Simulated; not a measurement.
ZrO2 at a changed volume — electric field gradients

The cell is a refined structure from the COD, relaxed with PBE at fixed cell and then changed (volume scaled by 1.04, ions relaxed).

Space group P2_1/c (No. 14); a = 5.2097, b = 5.2772, c = 5.3798 Å, β = 99.17°.

| site | Wyckoff | site symmetry | x | y | z |
| --- | --- | --- | --- | --- | --- |
| Zr | 4e | 1 | 0.2751 | 0.0441 | 0.2106 |
| O5 | 4e | 1 | 0.0653 | 0.3268 | 0.3503 |
| O9 | 4e | 1 | 0.4528 | 0.7572 | 0.4740 |

One atom of each set is listed.

All values are calculated (DFT, PBE, plane waves and PAW, scalar-relativistic, 420 eV cutoff, Γ-centred 6×6×6 k-points, Fermi–Dirac smearing 0.02 eV), not measured.

C_Q = eQV_zz/h, which is 24.18 MHz for Q = 1 b and V_zz = 10²¹ V/m²; η = (V_xx − V_yy)/V_zz.

⁹¹Zr: I = 5/2, Q = -176.0 mb; 17O: I = 5/2, Q = -25.58 mb. Quadrupole moments are those of Pyykkö's year-2017 table.

Question: Give the quadrupolar parameters of the distinct sites.

Answer: 

```json
{"site": "Zr", "atoms": "4", "first shell": "7 O at 2.06–2.32 Å", "V_zz (10²¹ V/m²)": "5.56", "η": "0.01", "C_Q (MHz)": "-23.7"}
{"site": "O5", "atoms": "4", "first shell": "3 Zr at 2.06–2.18 Å", "V_zz (10²¹ V/m²)": "1.18", "η": "0.68", "C_Q (MHz)": "-0.733"}
{"site": "O9", "atoms": "4", "first shell": "4 Zr at 2.17–2.32 Å", "V_zz (10²¹ V/m²)": "1.11", "η": "0.78", "C_Q (MHz)": "-0.688"}
```

Without spin–orbit coupling (the program notes it for Zr) the gradients can shift by some per cent, and by up to a factor of two, as the program warns.

The relaxation (5 steps) took 35 s of wall time (2.2 min of CPU time) and 0.94 GiB at its peak, on 4 threads of Arm Neoverse V2 (aarch64; 8 cores open to the job, memory cap 8.0 GiB, no GPU), a shared host with a load of 0.5 a core.
